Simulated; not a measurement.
The elements of this relaxed trial crystal are hidden behind letters.

```
lattice vectors (Å)
  -2.5089    2.5089    5.6915
   2.5089   -2.5089    5.6915
   2.5089    2.5089   -5.6915
fractional positions
X 0.5000 0.0000 0.5000
X 0.0000 0.5000 0.5000
Z 0.7021 0.7021 0.0000
Z 0.2979 0.2979 0.0000
Q 0.5000 0.5000 0.0000
Q 0.7500 0.2500 0.5000
Q 0.2500 0.7500 0.5000
```

Level of theory: DFT PBE, scalar-relativistic, plane waves, PAW. Plane waves to 420 eV, a 10×10×10 mesh through Γ for the 7-atom cell and 0.10 eV Gaussian smearing; collinear spin.

* Space group: I4/mmm (No. 139)
* Conventional cell: a = 5.018 Å, c = 11.383 Å
* Volume per atom: 20.47 Å³
* Density: 2.94 g/cm³
* Formation energy: −0.39 eV/atom
* Gap on the 10×10×10 mesh of the 7-atom cell: 0 eV (a metal)
* Net moment per atom: 1.09 μB

Energies are uncorrected and count from the elements' standard states at the same level.

**Question.** X is an s-block element of period 3, Z is a d-block element of period 4 and Q is a p-block element of period 3. Which elements are they?

**Answer.** X = Na, Z = Fe, Q = S, so the formula is Na2Fe2S3. Density times volume gives a mean mass of 2.94 × 20.47/1.6605 = 36.2 u per atom, and this set has 36.3 u. Around Na lie 2 S at 2.51 Å and 2 S at 2.85 Å; Fe has 1 S at 2.30 Å and 4 S at 2.57 Å; around S on a site of symmetry 4/mmm lie 2 Fe at 2.30 Å and 4 Na at 2.51 Å; 1 more site not described. Other sets within the hints have nearly the same mass, so mass alone doesn't settle it; this one was computed.

No Hubbard U is applied to the 3d shell of Fe. Another magnetic order may lie lower. Symmetry constrained the relaxation, so the result can be a saddle point. Another cell of the same search, in P-3m1, lies 26 meV/atom lower, so this cell isn't the stable form at this level.

Cost: 3 of the runs behind this (PBE cell relaxation; inputs of 7 atoms) took 77 s to 8.3 min of wall time each, on one thread of Arm Neoverse V1. Launch command: `dft run input.yaml --threads 1 --pin off --max-ram 2560MiB --backend cpu --events-out ev --progress --plain --runs-dir out`. The hosts were shared, and the program was a development build.
